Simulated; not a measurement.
# Structures of HfSb$_{2}$: which is lowest?

Plane-wave DFT with scalar-relativistic PAW potentials, cutoff 420 eV, Γ-centred meshes chosen by cell and gap, Gaussian smearing with energies taken to zero width. Every cell was relaxed (cell and atoms) in a run of its own, within the symmetry of its start. Functional: PBE.

Relaxed structures (starts from databases or built by putting these elements on another compound's sites):
A. Fm-3m, 3 atoms in the computed cell, a = 7.002 Å; sites (symmetry × multiplicity) Hf m-3m × 4, Sb -43m × 8; start: built
B. P-62m, 9 atoms in the computed cell, a = 8.125 Å, c = 3.828 Å; sites (symmetry × multiplicity) Hf -6.. × 2 + -62m × 1, Sb m2m × 3 + m2m × 3; start: built
C. I4/mmm, 3 atoms in the computed cell, a = 3.805 Å, c = 9.579 Å; sites (symmetry × multiplicity) Hf 4/mmm × 2, Sb 4mm × 4; start: built

Q: Rank them by energy. Could pressure change the order?

A:
| structure | group | E − E(lowest) (meV/atom) | V (Å³/atom) | gap on mesh (eV) |
| --- | --- | --- | --- | --- |
| C | I4/mmm | 0.0 | 23.12 | 0.00 |
| B | P-62m | 69 | 24.32 | 0.00 |
| A | Fm-3m | 316 | 28.61 | 0.00 |

C is lowest, 69 meV/atom under B. The lowest is also the densest of these, so pressure wouldn't bring one of the others in at first order. Other structures may lie lower than all of these, and vibrations aren't counted.

Spin-orbit coupling is left out, which matters for the bands of heavy elements.

Timing: 3 timed runs behind this (PBE cell relaxation; inputs of 3 to 9 atoms) took 55 s to 10 min of wall time each, on one thread of Arm Neoverse V1 or Arm Neoverse V2 (where recorded). Some hosts were shared, so the times are rough. The program was a development build.
